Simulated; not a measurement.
Input and command of a plane-wave DFT calculation:

```yaml
crystal:
  lattice:
    - [5.96, 0.0, 0.0]
    - [0.0, 5.96, 0.0]
    - [0.0, 0.0, 5.96]
  atoms:
    - { symbol: Cs, position: [0.0, 0.0, 0.0] }
    - { symbol: Hg, position: [0.5, 0.5, 0.5] }
    - { symbol: Br, position: [0.5, 0.5, 0.0] }
    - { symbol: Br, position: [0.5, 0.0, 0.5] }
    - { symbol: Br, position: [0.0, 0.5, 0.5] }
basis:
  ecutwfc: 420
kpoints:
  mp_grid: { grid: [4, 4, 4] }
hamiltonian:
  xc: pbe
scf:
  occupations: { method: gaussian, width: 0.05 }
output:
  forces: true
  stress: true
  eigenvalues: true
```

```bash
dft run input.yaml --threads 1 --pin off --max-ram 1228MiB --backend cpu --events-out ev --progress --plain --runs-dir out
```

Processor: Arm Neoverse N1, 1 thread, on a host shared with other jobs.

Q: How long does it run, and how much memory does it take?

A: About 8.3 s on 1 thread of Arm Neoverse N1, on a shared host, peak memory 0.48 GiB. It solves 30 bands at 10 k points (the mesh reduced by the symmetry that the task leaves, which can be less than the crystal's) with about 4139 plane waves, in 6 SCF iterations.
